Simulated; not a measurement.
Level of theory: DFT PBE, scalar-relativistic, plane waves, PAW. All cells share a 420 eV cutoff and Γ-centred k meshes spaced at most about 0.3 Å⁻¹ (about 0.25 or finer for metals, 2π included). No spin polarisation.

These are static total energies at zero pressure.

Two relaxed structures of LiB2H4:

1.

```yaml
crystal:
  lattice:
    - [-1.43870, 1.43870, 5.90872]
    - [1.43870, -1.43870, 5.90872]
    - [1.43870, 1.43870, -5.90872]
  atoms:
    - { symbol: Li, position: [0.00000, 0.00000, 0.00000] }
    - { symbol: B, position: [0.42409, 0.42409, 0.00000] }
    - { symbol: B, position: [0.57591, 0.57591, 0.00000] }
    - { symbol: H, position: [0.61481, 0.11481, 0.50000] }
    - { symbol: H, position: [0.88519, 0.38519, 0.50000] }
    - { symbol: H, position: [0.11481, 0.61481, 0.50000] }
    - { symbol: H, position: [0.38519, 0.88519, 0.50000] }
```

2.

```yaml
crystal:
  lattice:
    - [2.47908, 0.00000, 0.00000]
    - [1.24001, 4.13309, 0.00000]
    - [0.32592, 2.00564, 5.99746]
  atoms:
    - { symbol: Li, position: [0.00000, 0.50000, 0.50000] }
    - { symbol: B, position: [0.74898, 0.97321, 0.61094] }
    - { symbol: B, position: [0.25102, 0.02679, 0.38906] }
    - { symbol: H, position: [0.13329, 0.30046, 0.24365] }
    - { symbol: H, position: [0.86671, 0.69954, 0.75635] }
    - { symbol: H, position: [0.37321, 0.80698, 0.29666] }
    - { symbol: H, position: [0.62679, 0.19302, 0.70334] }
```

Problem. Which is lower in energy, and by how much?

Solution. Cell 2 is lower, by 0.54 eV/atom. Cell 1 has space group I4/mmm (No. 139), 7.0 Å³/atom and no gap on its mesh; cell 2 has space group P-1 (No. 2), 8.8 Å³/atom and no gap. Counting H atoms around B and Li (those within 1.25 times the shortest such distance or 1.15 times the sum of covalent radii), cell 1 has Li 8, B 4 and cell 2 has Li 6, B 2. Cell 1 holds B–B pairs (shortest 1.79 Å); cell 2 holds B–B chains (shortest 1.83 Å). In cell 1, around Li lie 8 H at 1.98 Å and 8 B at 2.22 Å; B is surrounded by 4 H at 1.51 Å, 1 B at 1.79 Å and 4 Li at 2.22 Å; H is surrounded by 2 B at 1.51 Å and 2 Li at 1.98 Å. In cell 2, Li is surrounded by 6 H at 1.94–2.04 Å, 6 B at 2.28–2.41 Å and 2 Li at 2.48 Å; B is surrounded by 2 H at 1.21–1.23 Å, 2 B at 1.83 Å and 3 Li at 2.28–2.41 Å; H on its first site has 1 B at 1.21 Å, 1 H at 1.96 Å and 1 Li at 2.04 Å; 1 more site not described. Origin: cell 1, invented; cell 2, invented, then shaken at random and relaxed again. Shaken at random and relaxed again, cell 1 falls into cell 2, 0.54 eV/atom lower, so it is a saddle point or a shallow minimum.

No dispersion correction is applied, so the spacing and binding between layers, chains or molecules are poorly described (I4/mmm, P-1), and this can change margins and order among such cells. With hydrogen, zero-point motion can shift such differences by 10 meV/atom or more. Cells without such a test can be saddle points.
